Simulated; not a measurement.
Crystal: Lu2Se3.

```
CELL_PARAMETERS angstrom
4.05058 0.00000 0.00000
-2.02529 3.50791 0.00000
0.00000 0.00000 10.60520
ATOMIC_POSITIONS crystal
Lu 0.66667 0.33333 0.17519
Lu 0.33333 0.66667 0.82481
Se 0.66667 0.33333 0.69599
Se 0.33333 0.66667 0.30401
Se 0.00000 0.00000 0.00000
```

The cell was built by a generator and needn't be a form met in nature.

Base run:

| Property | Result |
| --- | --- |
| Program | unnamed code |
| Functional | BLYP |
| Potentials or basis | built-in PAW |
| Cutoff | 420 eV |
| Density cutoff | 1680 eV |
| k mesh | 6 × 6 × 3 |
| Occupations | fermi-dirac, width 0.05 eV |
| Spin | no spin polarisation |

Its results: band gap on the k mesh 2.02 eV, indirect (least direct gap 2.65 eV); pressure 2.5 GPa; largest force 0.174 eV/Å.

Q: After a change of settings the same cell gave: band gap on the k mesh 2.00 eV, indirect (least direct gap 2.63 eV); pressure 1.3 GPa; largest force 0.113 eV/Å. Which change was it?
A. functional from BLYP to PBEsol
B. functional from BLYP to r2SCAN; cutoff from 420 eV to 500 eV; density cutoff from 1680 eV to 2000 eV
C. functional from BLYP to revPBE
D. functional from BLYP to LDA; spin from no spin polarisation to spin-orbit coupling, no magnetisation; potential files from those of the base run to others of the same set

A: C.

Caveats: the potentials were made for another functional, which shifts forces and pressure; spin-orbit coupling is left out, which moves the levels of the heavy elements; this functional lacks dispersion, which binds the layers, so the pressure and a relaxed spacing across them are unreliable; the PAW data sets come from PBE, with cores solved anew for the run's functional, which leaves a small shift of forces and pressure.

Not every run made on this cell is shown here.

Run times: 7 timed runs behind this (inputs of 5 atoms) needed 23 s to 2.5 min of wall time each (median 34 s), on 2 threads of Arm Neoverse N1 or Intel Xeon Platinum 8488C (Sapphire Rapids). For example: LDA band structure, 23 s; revPBE band structure, 32 s; PBEsol band structure, 34 s; BLYP band structure, 53 s; r2SCAN band structure, 56 s; LDA band structure with spin-orbit coupling, 2.5 min. The times give a sense of scale, and aren't a controlled comparison. The hosts were shared with other jobs. The program was a development build.
